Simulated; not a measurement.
The cell is PbS2 as a 2H monolayer; cell and atoms were relaxed with r2SCAN. In-plane lattice: a = 3.726 Å, b = 3.726 Å, γ = 120.0°; thickness between the outer nuclei 3.33 Å. Pb is surrounded by 6 S at 2.72 Å; S is surrounded by 3 Pb at 2.72 Å.

```
Pb S
1.0
     3.72648    0.00000    0.00000
    -1.86324    3.22723    0.00000
     0.00000    0.00000   30.40083
Pb S
1 2
Direct
  0.33333 0.66667 0.29604
  0.66667 0.33333 0.35083
  0.66667 0.33333 0.24126
```
Two periodic directions, a and b.

The questions ask for values computed with a plane-wave code on this geometry. Simulation only: non-magnetic, and no claim that this is the phase found in nature.

Given (12×12×1 mesh): The r2SCAN gap is indirect, 0.32 eV (Γ to M), below the direct gap of 0.52 eV at M.

(1) Estimate the gap with LDA on 12×12×1.

(2) What does PBE give for the gap (12×12×1 mesh)?

(3) Estimate the gap with HSE06+SOC on 6×6×1.

(4) What does PBE0 give for the gap (6×6×1 mesh)?

(5) What do these levels agree on?

Results:

(1) LDA gives an indirect gap of 0.07 eV, from Γ to M; the least direct gap is 0.25 eV at M. (So small a gap could close between the points sampled.) The gap differs by -0.25 eV from r2SCAN's.

(2) With PBE the valence top lies at Γ and the conduction bottom at M, 0.18 eV higher; the smallest vertical gap, at M, is 0.35 eV. The gap differs by -0.14 eV from r2SCAN's.

(3) The HSE06+SOC gap is indirect, 0.71 eV (Γ to M), below the direct gap of 0.94 eV at Γ. Spin-orbit coupling itself accounts for -0.02 eV. The gap differs by +0.39 eV from r2SCAN's.

(4) PBE0 gives an indirect gap of 1.43 eV, from Γ to M; the least direct gap is 1.62 eV at Γ. The gap differs by +1.11 eV from r2SCAN's.

(5) r2SCAN covers 26 % of the step from PBE to HSE06. For gaps to 0.1 eV, spin-orbit coupling (up to 0.02 eV here) can be left out. Among these functionals the gap stays indirect.

Only the levels marked +SOC include spin-orbit coupling.

The meshes of the hybrids are coarse, so their gaps aren't converged to the digits shown.

Set aside, since their points miss a band edge that the other levels read or their mesh is too coarse: LC-ωPBE. Gaps under 0.1 eV (LDA) can't be told from a closed one: the bands may be in normal order or already inverted, which a gap's size doesn't show.

Timing: 10 timed runs behind this (inputs of 3 atoms) took 5.3 to 83 s of wall time each (median 25 s), on 2 threads of AMD EPYC 7R13 (Zen 3), plus one NVIDIA H100 GPU for 7 of the runs. Among them: LDA single point, 5.3 s on 2 threads; PBE band structure, 8.1 s on 2 threads; r2SCAN single point, 17 s on 2 threads; PBE relaxation, 26 s on one NVIDIA H100 GPU, with 2 threads; HSE06 single point, 39 s on one NVIDIA H100 GPU, with 2 threads; PBE0 single point, 41 s on one NVIDIA H100 GPU, with 2 threads. This isn't a like-for-like benchmark. The hosts were shared with other jobs. The program was a development build.
